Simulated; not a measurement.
Method: DFT PBE, scalar-relativistic, plane waves, PAW. All cells share a 420 eV cutoff and Γ-centred k meshes spaced about 0.3 Å⁻¹ or finer (0.25 for metals, 2π included). No spin polarisation.

Relaxed structures of Nb2B4Pt, with energies over the first row. Coordination counts B atoms around Nb and Pt (those within 1.25 times the shortest such distance or 1.15 times the sum of covalent radii; a plus sign parts nearer from farther groups; the shortest distance is added where it is long for a bond).

```csv
#,form,sites,V (Å³/atom),coordination,ΔE (meV/atom)
1,P-3m1,"Nb 2c; B 2d, 2d; Pt 1b",10.9,"Nb 9, Pt 6",0
2,I4/mmm,Nb 4d; B 8h; Pt 2a,11.1,"Nb 8, Pt 4",34
```

A further structure, relaxed alike:

```yaml
crystal:
  lattice:
    - [1.50775, 0.87050, 9.96706]
    - [-1.50775, 0.87050, 9.96706]
    - [0.00000, -1.74100, 9.96706]
  atoms:
    - { symbol: Nb, position: [0.25660, 0.25660, 0.25660] }
    - { symbol: Nb, position: [0.74340, 0.74340, 0.74340] }
    - { symbol: B, position: [0.12585, 0.12585, 0.12585] }
    - { symbol: B, position: [0.87415, 0.87415, 0.87415] }
    - { symbol: B, position: [0.46876, 0.46876, 0.46876] }
    - { symbol: B, position: [0.53124, 0.53124, 0.53124] }
    - { symbol: Pt, position: [0.00000, 0.00000, 0.00000] }
```

Task: Where does it fall in the ranking, and at what energy?

Result: It is the highest, 170 meV/atom above row 1, with space group R-3m (No. 166) and 11.2 Å³/atom. Counting B atoms around Nb and Pt, this cell has Nb 6, Pt 2+6 from 3.8 Å and row 1 has Nb 9, Pt 6. This cell and row 1 both hold B–B nets. Nb is surrounded by 3 B at 2.28 Å, 3 B at 2.47 Å, 3 Pt at 2.88 Å and 6 Nb at 3.02 Å; around B on its first site lie 3 B at 1.76 Å and 3 Nb at 2.28 Å; B on its second site is surrounded by 4 B at 1.76–1.87 Å and 3 Nb at 2.47 Å; Pt has 6 Nb at 2.88 Å and 6 Pt at 3.02 Å.

These runs have no spin–orbit coupling, which can matter for Pt. Trial moments fell under 0.15 μB along the way in P-3m1, I4/mmm and R-3m; another start might hold them. With atoms moved at random, row 1 and row 2 came back. The further cell had no clear such test and can be a saddle point.

Wall-clock times, where recorded: PBE single point (3 runs, 7 atoms), 8.3 to 20 s each on one thread; PBE cell relaxation (3 runs, 7 atoms), 39 s to 3.2 min each on one thread; PBE phonon run, 11 min on 3 threads. They ran on Arm Neoverse V1. Launch command of the longest: `dft run input.yaml --threads 3 --pin off --max-ram 7680MiB --backend cpu --events-out ev --progress --plain --runs-dir out`. The times give a sense of scale, and aren't a controlled comparison. The hosts were shared with other jobs. The program was a development build.
